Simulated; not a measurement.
**All-electron card of MnN**

```
CELL_PARAMETERS angstrom
0.00000 2.05337 2.05337
2.05337 0.00000 2.05337
2.05337 2.05337 0.00000
ATOMIC_POSITIONS crystal
Mn 0.00000 0.00000 0.00000
N 0.50000 0.50000 0.50000
```

Atom numbers follow the list: Mn1, N2.

The structure comes from a relaxation in the same program, started in the rocksalt type, and has space group Fm-3m. Whether it is a known phase or the ground state wasn't checked.

The magnetic state is the one reached from the start moments; no search over orders was made, so it needn't be the ground state.

All numbers are computed: DFT, PBE, all-electron LAPW, scalar-relativistic; DFT, PBE, PAW with the program's default frozen-core files, scalar-relativistic; DFT, PBE, all-electron PAW with datasets made for the crystal, scalar-relativistic.

For LAPW: a Γ-centred 14×14×14 k mesh, Fermi–Dirac smearing of 0.05 eV, basis error target 0.25 meV/atom, spin-polarised from start moments Mn1 4 μB. PAW takes a cutoff of 420 eV at this cell. The crystal-made all-electron datasets (AE datasets) take a cutoff of 440 eV at this cell. The runs share mesh, smearing and spin set-up. Values come from LAPW unless marked.

* Pressure at this cell: -0.15 GPa
* Band gap: none: bands cross the Fermi level, a metal
* Moment of the cell: 2.82 μB
* Moments in the spheres: Mn1 2.69, N2 0.05 μB
* Density of states at the Fermi level (0.2 eV bin): 1.30 states/eV per cell
* Löwdin charges (with 0.09 e of the cell spilling out of the atomic basis, so their sizes and signs hang on that basis): Mn1 1.06, N2 -0.97 e
* Bader charges (from the PAW run): Mn1 +1.41, N2 -1.41 e
* Contact hyperfine fields (crystal-made datasets): Mn1 -6.0, N2 4.6 T, core polarisation included, positive along the moment of the spin-up electrons
* Volume per atom: 8.66 Å³

Timing: 3 timed runs behind this (inputs of 2 atoms) took 12 to 27 s of wall time each, on one thread (processor not recorded). Launch command: `dft run input.yaml --threads 1 --pin off --max-ram 3072MiB --backend cpu --events-out ev --progress --plain --runs-dir out`. The program was a development build.
